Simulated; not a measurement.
**Be$_{3}$Se$_{2}$O (Cmc2_1) at 2 levels of theory**

One geometry, relaxed with PBE; plane waves with PAW potentials, scalar-relativistic. No spin polarisation. Gaps are the least over mesh and band path; pressure is positive in compression.

```cif
data_structure
_symmetry_space_group_name_H-M 'Cmc2_1'
_symmetry_Int_Tables_number 36
_cell_length_a 10.1470
_cell_length_b 5.7400
_cell_length_c 5.4420
_cell_angle_alpha 90.000
_cell_angle_beta 90.000
_cell_angle_gamma 90.000
_cell_volume 316.96
loop_
_atom_site_label
_atom_site_type_symbol
_atom_site_symmetry_multiplicity
_atom_site_Wyckoff_symbol
_atom_site_fract_x
_atom_site_fract_y
_atom_site_fract_z
_atom_site_occupancy
Be1 Be 8 b 0.63385 0.79538 0.91343 1
Be2 Be 4 a 0.00000 0.89062 0.82815 1
Se1 Se 8 b 0.65958 0.82452 0.50720 1
O1 O 4 a 0.00000 0.14661 0.99979 1
```

```csv
level,cutoff (eV),k mesh,gap (eV),pressure (GPa)
PBE,420,6×6×4,3.04,0.0
```

**Question.** What comes out on the same cell with r2SCAN?

**Answer.**
```json
{"level": "r2SCAN", "cutoff (eV)": "500", "k mesh": "6×6×4", "gap (eV)": "3.53", "pressure (GPa)": "-1.1"}
```

The structure comes from a proposed guess; another structure or a mixture of phases may lie lower.

Wall times with 12 atoms in the input, where recorded: PBE cell relaxation (2 runs), 33 s to 3 min each; PBE single point, 11 min. They ran on one thread of Arm Neoverse V2. This isn't a like-for-like benchmark. The hosts were shared, and the program was a development build.
